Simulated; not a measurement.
Theory: DFT PBE, scalar-relativistic, plane waves, PAW. Settings: cutoff 420 eV, Γ-centred meshes spaced at most about 0.3 Å⁻¹, and about 0.25 Å⁻¹ or finer for metals (2π included), Gaussian smearing. No spin polarisation in the final relaxations.

All energies are static (0 K, no zero-point motion). All come from trial cells, and lower structures may exist.

Problem. These unrelaxed guesses for ZrTaN are each relaxed within their symmetry. Order them by the energy at which they end, lowest first.
A.

```
CELL_PARAMETERS angstrom
3.03254 0.00000 0.00000
0.00000 3.03254 0.00000
0.00000 0.00000 4.25981
ATOMIC_POSITIONS crystal
Zr 0.50000 0.50000 0.50000
Ta 0.00000 0.00000 0.00000
N 0.50000 0.50000 0.00000
```

B.

```
CELL_PARAMETERS angstrom
3.06981 0.00000 0.00000
0.00000 3.06981 0.00000
0.00000 0.00000 7.80282
ATOMIC_POSITIONS crystal
Zr 0.00000 0.50000 0.66477
Zr 0.50000 0.00000 0.33523
Ta 0.50000 0.00000 0.90263
Ta 0.00000 0.50000 0.09737
N 0.00000 0.50000 0.37641
N 0.50000 0.00000 0.62359
```

C.

```
CELL_PARAMETERS angstrom
3.93441 0.00000 0.00000
0.00000 3.93441 0.00000
0.00000 0.00000 6.58689
ATOMIC_POSITIONS crystal
Zr 0.00000 0.00000 0.00000
Zr 0.50000 0.50000 0.00000
Ta 0.00000 0.50000 0.16800
Ta 0.50000 0.00000 0.83200
N 0.00000 0.50000 0.73700
N 0.50000 0.00000 0.26300
```

D.

```
CELL_PARAMETERS angstrom
3.51233 0.00000 0.00000
0.00000 3.51233 0.00000
0.00000 0.00000 6.61004
ATOMIC_POSITIONS crystal
Zr 0.00000 0.00000 0.75000
Zr 0.00000 0.00000 0.25000
Ta 0.50000 0.50000 0.00000
Ta 0.50000 0.50000 0.50000
N 0.50000 0.00000 0.50000
N 0.00000 0.50000 0.00000
```

Solution. B (ends in P4/nmm, 0 meV/atom), A (ends in P4/mmm, 199 meV/atom), C (ends in P4/nmm, 0.32 eV/atom), D (ends in P4_2/mmc, 0.50 eV/atom).

Spin–orbit coupling, which can matter for Ta, is left out. Cells relaxed within their symmetry can be saddle points. Some candidate types were left out of the draw beforehand, so a known form may be missing.

Timing: 4 of the runs behind this (PBE cell relaxation; inputs of 3 to 6 atoms) took 70 s to 3 min of wall time each, on one thread of Arm Neoverse V1. Launch command: `dft run input.yaml --threads 1 --pin off --max-ram 2560MiB --backend cpu --events-out ev --progress --plain --runs-dir out`. The hosts were shared, and the program was a development build.
